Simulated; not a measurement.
Input and command of a plane-wave DFT calculation:

```yaml
crystal:
  lattice:
    - [2.9447868641, 1.7001734886, 4.9557341983]
    - [-2.9447868641, 1.7001734886, 4.9557341983]
    - [0.0, -3.4003469773, 4.9557341983]
  atoms:
    - { symbol: Ta, position: [0.1775, 0.3225, 0.75] }
    - { symbol: Ta, position: [0.75, 0.1775, 0.3225] }
    - { symbol: Ta, position: [0.3225, 0.75, 0.1775] }
    - { symbol: Ta, position: [0.8225, 0.6775, 0.25] }
    - { symbol: Ta, position: [0.25, 0.8225, 0.6775] }
    - { symbol: Ta, position: [0.6775, 0.25, 0.8225] }
    - { symbol: Au, position: [0.5, 0.5, 0.5] }
    - { symbol: Au, position: [0.0, 0.0, 0.0] }
basis:
  ecutwfc: 420
kpoints:
  mp_grid: { grid: [6, 6, 6] }
hamiltonian:
  xc: pbe
scf:
  occupations: { method: gaussian, width: 0.1 }
  lower_state_search: "off"
output:
  forces: true
  stress: true
  eigenvalues: true
```

```bash
dft run input.yaml --threads 1 --pin off --max-ram 2560MiB --backend cpu --events-out ev --progress --plain --runs-dir out
```

Processor: Intel(R) Xeon(R) 6975P-C (Granite Rapids), 1 thread, on a host shared with other jobs.

Task: Estimate time, memory and problem size.

Result: About 8.8 s on 1 thread of Intel(R) Xeon(R) 6975P-C (Granite Rapids) (shared host), peak memory 0.62 GiB. It solves 70 bands at 32 k points (the mesh reduced by the symmetry that the task leaves, which can be less than the crystal's) with about 2861 plane waves, in 7 SCF iterations.
